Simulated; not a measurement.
The elements of this relaxed trial crystal are hidden behind letters.

```
lattice vectors (Å)
   1.8583    1.0729   15.4185
  -1.8583    1.0729   15.4185
   0.0000   -2.1458   15.4185
fractional positions
X 0.8026 0.8026 0.8026
X 0.1974 0.1974 0.1974
X 0.6038 0.6038 0.6038
X 0.3962 0.3962 0.3962
Z 0.0000 0.0000 0.0000
Q 0.5000 0.5000 0.5000
```

These are results of an electronic-structure code, DFT PBE, scalar-relativistic, plane waves, PAW, not measurements. Settings of the last relaxation (6-atom cell): 420 eV, 12×12×12 k points, Gaussian smearing of 0.10 eV, no spin polarisation.

| Item | Value |
| --- | --- |
| Space group | R-3m (No. 166) |
| Conventional cell | a = 3.717 Å, c = 46.256 Å |
| Volume per atom | 30.74 Å³ |
| Density | 5.95 g/cm³ |
| Energy over the elements | −0.85 eV/atom |
| Gap on the 12×12×12 mesh of the 6-atom cell | 0 eV (a metal) |

Energies are uncorrected and count from the elements' standard states at the same level.

**Question.** X is a lanthanide, Z is a d-block element of period 5 and Q is a p-block element of period 2. Which elements are they?

**Answer.** X = La, Z = Y, Q = O, so the formula is La4YO. Density times volume gives a mean mass of 5.95 × 30.74/1.6605 = 110.1 u per atom, and this set has 110.1 u. Around La on its first site lie 3 O at 2.57 Å, 9 La at 3.56–3.72 Å and 3 La at 4.01 Å; Y is surrounded by 6 La at 3.61 Å and 6 Y at 3.72 Å; O has 6 La at 2.57 Å; 1 more site not described. Other sets within the hints have nearly the same mass, so mass alone doesn't settle it; this one was computed.

The cell is a metal run without spin; a magnetic state may lie lower. A structure relaxed within its symmetry needn't be a true minimum. Another cell of the same search, in I4/m, lies 58 meV/atom lower, so this cell isn't the stable form at this level.

Timing: 3 of the runs behind this (PBE cell relaxation; inputs of 6 atoms) took 26 s to 2.9 min of wall time each, on one thread of AMD EPYC 9R45 (Zen 5). Launch command: `dft run input.yaml --threads 1 --pin off --max-ram 2560MiB --backend cpu --events-out ev --progress --plain --runs-dir out`. The hosts were shared with other jobs. The program was a development build.
